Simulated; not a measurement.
InAs as a honeycomb monolayer at its r2SCAN geometry, run at 4 levels of theory. No magnetic order. The prototype was imposed, so other structures may be more stable.

The PBE+SOC input:
```yaml
crystal:
  lattice:
    - [4.3155681106, 0.0, 0.0]
    - [-2.1577840553, 3.7373916155, 0.0]
    - [0.0, 0.0, 24.6]
  atoms:
    - { symbol: In, position: [0.3333333333, 0.6666666667, 0.3210443332] }
    - { symbol: As, position: [0.6666666667, 0.3333333333, 0.3456223334] }
  periodic: [true, true, false]
kpoints:
  mp_grid: { grid: [12, 12, 1] }
  band_path:
    path: [[0.0, 0.0, 0.0], [0.5, 0.0, 0.0], [0.3333333333, 0.3333333333, 0.0]]
    npoints: 1
hamiltonian:
  xc: pbe
scf:
  occupations: { method: fermi_dirac, width: 0.02 }
  n_extra_bands: 8
magnetization:
  noncollinear: true
  spin_orbit: true
output:
  forces: true
  stress: true
  eigenvalues: true
```

Main results, then, where recorded, the levels near the gap in eV from the Fermi energy (columns number the bands from 0), one row a point of the path (Γ, M, K):
```
Crystal: 2 atoms, lattice volume = 396.773 Å³
Symmetry: 6 space group operations + 6 with time reversal
Magnetic group: BNS 156.50 (UNI 1280)
```
```
Basis set: ecut = 420 eV, 7709 PW (Γ)
k-points: 19 of 144 (time reversal used)
SCF 1 converged in 9 iterations: F = -10455.705242 eV  dr2 = 4.86e-9
Free energy (F): -10455.705242 eV
Fermi energy:    -4.593793 eV
--- Forces (eV/Å), atoms counted from 1 ---
  atom   1  In      0.00000      0.00000    -0.17870
  atom   2  As      0.00000      0.00000      0.17870
--- 2D stress c σ (N/m, compression-positive) ---
        0.827916       0.000000       0.000000
        0.000000       0.827916       0.000000
        0.000000       0.000000       0.000000
  P = ½ c Tr σ = 0.8279 N/m
```
```tsv
band_18	band_19	band_20	band_21	band_22	band_23	band_24	band_25	band_26	band_27	band_28	band_29	band_30	band_31	band_32	band_33
-14.049	-14.049	-10.921	-10.921	-2.630	-2.630	-0.627	-0.627	-0.366	-0.366	0.365	0.365	2.892	2.892	4.353	4.353
-14.022	-14.022	-9.813	-9.813	-5.548	-5.548	-1.784	-1.784	-0.862	-0.862	1.368	1.368	2.269	2.269	5.456	5.456
-14.051	-13.998	-9.628	-9.616	-5.574	-5.519	-3.153	-3.131	-0.465	-0.434	1.425	1.468	4.768	4.773	5.196	5.333
```

With PBE+SOC the gap is 0.73 eV and direct, at Γ.

r2SCANh. Against the first input these blocks differ (the band path and keys that only write files left aside):
```yaml
kpoints:
  mp_grid: { grid: [6, 6, 1] }
hamiltonian:
  xc: r2scanh
scf:
  occupations: { method: fixed }
  n_extra_bands: 4
```
(magnetization left out)

```
Basis set: ecut = 500 eV, 10079 PW (Γ)
k-points: 7 of 36 (time reversal used)
SCF 1 stopped early in 5 iterations: F = -10476.191441 eV  dr2 = 6.05e-6
Exchange kernel: α = 0.1000, full range, Wigner–Seitz truncation, v(0) = 20278.1710 eV·Å³, q-mesh 6×6×1
SCF 2 stopped early in 6 iterations: F = -10475.775546 eV  dr2 = 1.65e-7
hybrid outer 1: dexx = +5.259e-4 eV, tail = 9.92e-7 eV
SCF 3 converged in 3 iterations: F = -10475.775550 eV  dr2 = 8.10e-10
hybrid outer 2: dexx = +7.459e-9 eV, tail = 2.62e-9 eV, Δε = 2.31e-4 eV, ΔF = 5.98e-4 eV/Å
Free energy (F): -10475.775550 eV
Fermi energy:    -5.510001 eV
--- Forces (eV/Å), atoms counted from 1 ---
  atom   1  In      0.00000      0.00000      0.05901
  atom   2  As      0.00000      0.00000    -0.05900
--- 2D stress c σ (N/m, compression-positive) ---
       -0.233781       0.000000       0.000000
        0.000000      -0.233781       0.000000
        0.000000       0.000000       0.000000
  P = ½ c Tr σ = -0.2338 N/m
```
```tsv
band_9	band_10	band_11	band_12	band_13	band_14	band_15	band_16
-15.102	-11.254	-2.292	-0.021	-0.021	1.666	4.159	5.429
-15.061	-10.045	-5.384	-1.413	-0.425	2.538	3.556	6.783
-15.068	-9.837	-5.367	-2.872	0.000	2.627	6.049	6.818
```

r2SCANh gives an indirect gap of 1.67 eV, from K to Γ; the least direct gap is 1.69 eV at Γ. The mean stress, -0.2 N/m, is small, and the program warns that its thresholds are loose for a hybrid's stress.

HSE06. Against the first input these blocks differ (the band path and keys that only write files left aside):
```yaml
kpoints:
  mp_grid: { grid: [6, 6, 1] }
hamiltonian:
  xc: hse06
scf:
  occupations: { method: fixed }
  n_extra_bands: 4
```
(magnetization left out)

```
Basis set: ecut = 420 eV, 7709 PW (Γ)
k-points: 7 of 36 (time reversal used)
SCF 1 stopped early in 5 iterations: F = -10453.640601 eV  dr2 = 2.92e-5
Exchange kernel: α = 0.2500, screened, ω = 0.2079 Å⁻¹, Wigner–Seitz truncation, v(0) = 1046.8503 eV·Å³, q-mesh 6×6×1
SCF 2 stopped early in 8 iterations: F = -10458.740593 eV  dr2 = 2.20e-6
hybrid outer 1: dexx = +9.685e-3 eV, tail = 4.89e-5 eV
SCF 3 converged in 6 iterations: F = -10458.740734 eV  dr2 = 8.35e-11
hybrid outer 2: dexx = +6.449e-7 eV, tail = 1.83e-8 eV, Δε = 2.09e-3 eV, ΔF = 9.92e-3 eV/Å
SCF 4 converged in 2 iterations: F = -10458.740735 eV  dr2 = 5.86e-11
hybrid outer 3: dexx = +1.704e-10 eV, tail = 2.07e-10 eV, Δε = 6.19e-5 eV, ΔF = 1.73e-4 eV/Å
Free energy (F): -10458.740735 eV
Fermi energy:    -5.415810 eV
--- Forces (eV/Å), atoms counted from 1 ---
  atom   1  In      0.00000      0.00000      0.02378
  atom   2  As      0.00000      0.00000    -0.02375
--- 2D stress c σ (N/m, compression-positive) ---
       -0.004619       0.000000       0.000000
        0.000000      -0.004619       0.000000
        0.000000       0.000000       0.000000
  P = ½ c Tr σ = -0.0046 N/m
```
```tsv
band_9	band_10	band_11	band_12	band_13	band_14	band_15	band_16
-15.714	-11.520	-2.330	-0.052	-0.052	1.522	3.866	5.222
-15.673	-10.281	-5.532	-1.452	-0.428	2.440	3.378	6.442
-15.680	-10.067	-5.517	-2.930	0.000	2.531	5.820	6.700
```

With HSE06 the valence top lies at K and the conduction bottom at Γ, 1.52 eV higher; the smallest vertical gap, at Γ, is 1.57 eV. The mean stress, 0.0 N/m, is small, and the program warns that its thresholds are loose for a hybrid's stress.

Q: In the first input these blocks are replaced (the band path and keys that only write files left aside):
```yaml
kpoints:
  mp_grid: { grid: [6, 6, 1] }
hamiltonian:
  xc: hse06
scf:
  occupations: { method: fixed }
  n_extra_bands: 8
output:
  eigenvalues: true
```
What comes out?

A:
```
Basis set: ecut = 420 eV, 7709 PW (Γ)
k-points: 7 of 36 (time reversal used)
SCF 1 stopped early in 6 iterations: F = -10455.693018 eV  dr2 = 3.18e-5
Exchange kernel: α = 0.2500, screened, ω = 0.2079 Å⁻¹, Wigner–Seitz truncation, v(0) = 1046.8503 eV·Å³, q-mesh 6×6×1
SCF 2 stopped early in 5 iterations: F = -10456.071619 eV  dr2 = 8.02e-6
hybrid outer 1: dexx = +9.670e-3 eV, tail = 6.84e-5 eV
SCF 3 converged in 4 iterations: F = -10456.071763 eV  dr2 = 4.52e-8
hybrid outer 2: dexx = +9.321e-7 eV, tail = 1.40e-7 eV, Δε = 3.03e-3 eV
Free energy (F): -10456.071763 eV
Fermi energy:    -5.328823 eV
```
```tsv
band_18	band_19	band_20	band_21	band_22	band_23	band_24	band_25	band_26	band_27	band_28	band_29	band_30	band_31	band_32	band_33
-15.474	-15.474	-11.603	-11.603	-2.419	-2.419	-0.294	-0.294	0.000	0.000	1.436	1.436	3.783	3.783	5.126	5.126
-15.440	-15.440	-10.365	-10.365	-5.619	-5.619	-1.551	-1.551	-0.516	-0.516	2.351	2.351	3.291	3.291	6.358	6.358
-15.481	-15.409	-10.152	-10.150	-5.635	-5.570	-3.036	-3.016	-0.107	-0.072	2.416	2.459	5.734	5.735	6.542	6.680
```
With HSE06+SOC the gap is 1.44 eV and direct, at Γ.

The hybrids run on coarser meshes, which limits their stresses and small splittings of levels.

Totals of different functionals, or with and without spin-orbit coupling, can't be compared.

Only the levels marked +SOC include spin-orbit coupling.

The meshes of the hybrids are coarse, so their gaps aren't converged to the digits shown.

Timing: 7 timed runs behind this (inputs of 2 atoms) needed 7.9 to 58 s of wall time each (median 39 s), on 2 threads of AMD EPYC 7R13 (Zen 3), plus one NVIDIA H100 GPU for 6 of the runs. For example: PBE band structure, 7.9 s on 2 threads; r2SCAN relaxation, 29 s on one NVIDIA H100 GPU, with 2 threads; PBE relaxation, 39 s on one NVIDIA H100 GPU, with 2 threads; HSE06 single point, 49 s on one NVIDIA H100 GPU, with 2 threads; r2SCANh single point, 58 s on one NVIDIA H100 GPU, with 2 threads. This isn't a like-for-like benchmark. The hosts were shared, and the program was a development build.
